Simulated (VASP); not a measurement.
**A VASP 6.6.1 single-point calculation on GeSe**

INCAR

```
NBANDS = 17
LCHARG = .FALSE.
SIGMA = 0.05
NELECT = 19.5
NELM = 120
LASPH = .TRUE.
IBRION = -1
ISMEAR = -5
LREAL = .FALSE.
NSW = 0
METAGGA = SCAN
ENCUT = 520
EDIFF = 1E-7
ISIF = 2
LWAVE = .FALSE.
PREC = Accurate
```

KPOINTS

```
KPOINTS created by Atomic Simulation Environment
0
Gamma
8 8 8
0 0 0
```

POSCAR

```
Ge Se
 1.0000000000000000
     0.0000000000000000    2.8108905653999998    2.7827816597999999
     2.8108905653999998    0.0000000000000000    2.7827816597999999
     2.8108905653999998    2.8108905653999998    0.0000000000000000
 Ge  Se
   1   1
Cartesian
  0.0000000000000000  0.0000000000000000  0.0000000000000000
  2.8108905653999998  2.8108905653999998  2.7827816597999999
```

The recommended PBE PAW datasets give the neutral cell 20 valence electrons.

Command

```
mpirun -np 1 vasp_std
```

Problem. How does this run end, and what does it give?

Solution. It converged. Results: pressure -21.9 GPa.

OSZICAR

```
N       E                     dE             d eps       ncg     rms          rms(c)
DAV:   1     0.795564042720E+02    0.79556E+02   -0.95903E+03  2216   0.230E+03
DAV:   2    -0.294109741741E+02   -0.10897E+03   -0.10548E+03  2175   0.455E+02
DAV:   3    -0.435462810072E+02   -0.14135E+02   -0.13995E+02  2328   0.102E+02
DAV:   4    -0.439061493690E+02   -0.35987E+00   -0.36090E+00  2486   0.161E+01
DAV:   5    -0.439107314490E+02   -0.45821E-02   -0.46082E-02  2532   0.222E+00    0.274E+00
DAV:   6    -0.416848572600E+02    0.22259E+01   -0.45123E-01  2590   0.862E+00    0.182E+00
DAV:   7    -0.416673264987E+02    0.17531E-01   -0.12674E-01  2087   0.334E+00    0.617E-01
DAV:   8    -0.416662690917E+02    0.10574E-02   -0.99677E-03  2551   0.832E-01    0.306E-01
DAV:   9    -0.416657601808E+02    0.50891E-03   -0.53295E-03  2088   0.780E-01    0.744E-02
DAV:  10    -0.416662407725E+02   -0.48059E-03   -0.15482E-03  2424   0.387E-01    0.361E-02
DAV:  11    -0.416657413906E+02    0.49938E-03   -0.49176E-04  2169   0.185E-01    0.161E-02
DAV:  12    -0.416658278631E+02   -0.86473E-04   -0.60201E-05  2231   0.579E-02    0.461E-03
DAV:  13    -0.416658336111E+02   -0.57480E-05   -0.69899E-06  2424   0.251E-02    0.243E-03
DAV:  14    -0.416658617061E+02   -0.28095E-04   -0.27601E-06  2328   0.160E-02    0.857E-04
DAV:  15    -0.416658501363E+02    0.11570E-04   -0.31993E-07  2403   0.406E-03    0.404E-04
DAV:  16    -0.416658509524E+02   -0.81609E-06   -0.41789E-08  1270   0.247E-03    0.225E-04
DAV:  17    -0.416658499485E+02    0.10039E-05   -0.79828E-09  1127   0.984E-04    0.120E-04
DAV:  18    -0.416658512505E+02   -0.13020E-05   -0.72147E-09  1109   0.101E-03    0.339E-05
DAV:  19    -0.416658510842E+02    0.16639E-06   -0.11020E-09  1115   0.376E-04    0.359E-05
DAV:  20    -0.416658513427E+02   -0.25856E-06   -0.44303E-10  1109   0.240E-04    0.149E-05
DAV:  21    -0.416658515104E+02   -0.16772E-06   -0.18256E-10  1113   0.157E-04    0.107E-05
DAV:  22    -0.416658514392E+02    0.71267E-07   -0.55459E-11  1097   0.991E-05
   1 F= -.41665851E+02 E0= -.41665851E+02  d E =0.000000E+00
```

The cell is charged and sits in a uniform background.

On sound settings PBE gives a gap of 0.17 eV on its mesh and a pressure of 2.0 GPa for the intended cell.

The VASP run behind this (2 atoms in its input) needed 3.3 min on one MPI rank of Intel Xeon Platinum 8488C. The host was shared, so the time is rough.
